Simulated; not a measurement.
Theory: DFT PBE, scalar-relativistic, plane waves, PAW. All cells share a 420 eV cutoff and Γ-centred k meshes spaced about 0.3 Å⁻¹ or finer (0.25 for metals, 2π included). These runs have no spin polarisation.

This relaxed LaNbF2 cell comes from a structure search over trial cells.

```xyz
8
Lattice="3.7338 0.0000 0.0000 0.0000 3.7338 0.0000 0.0000 0.0000 9.4148" Properties=species:S:1:pos:R:3 pbc="T T T"
La    0.0000    1.8669    7.6643
La    1.8669    0.0000    1.7505
Nb    1.8669    0.0000    5.1693
Nb    0.0000    1.8669    4.2454
F     0.0000    0.0000    0.0000
F     1.8669    1.8669    0.0000
F     0.0000    1.8669    2.0047
F     1.8669    0.0000    7.4100
```

Question: Is it a true minimum?

Answer: As far as tested, yes. The phonons on a 2×2×1 q mesh of the computed 8-atom cell show no imaginary mode. (Phonon run: 8×8×4 k mesh, Gaussian smearing of 0.10 eV.) After random moves of the atoms it relaxes back. The optical modes at Γ run from 77 to 352 cm⁻¹, and the highest mode on the mesh lies at 385 cm⁻¹. La is surrounded by 8 F at 2.56–2.65 Å, 1 Nb at 3.42 Å and 4 Nb at 3.63 Å; around Nb lie 1 F at 2.24 Å, 4 Nb at 2.80 Å, 1 La at 3.42 Å and 4 La at 3.63 Å; F on a site of symmetry -4m2 is surrounded by 4 La at 2.56 Å and 8 F at 2.64–2.74 Å; F on a site of symmetry 4mm is surrounded by 1 Nb at 2.24 Å, 4 La at 2.65 Å and 4 F at 2.74 Å. The phonon run warned that its eigensolver hadn't fully converged.

Phonons of metals hang on the k mesh and the smearing.

Wall time of the runs, where recorded: PBE cell relaxation (8 atoms), 76 s on one thread; PBE phonon run, 5.8 min on 3 threads. They ran on Intel Xeon 6975P-C (Granite Rapids). Launch command of the longer: `dft run input.yaml --threads 3 --pin off --max-ram 7680MiB --backend cpu --events-out ev --progress --plain --runs-dir out`. Each time covers all that its run computed. The hosts were shared, so the times are rough. The program was a development build.
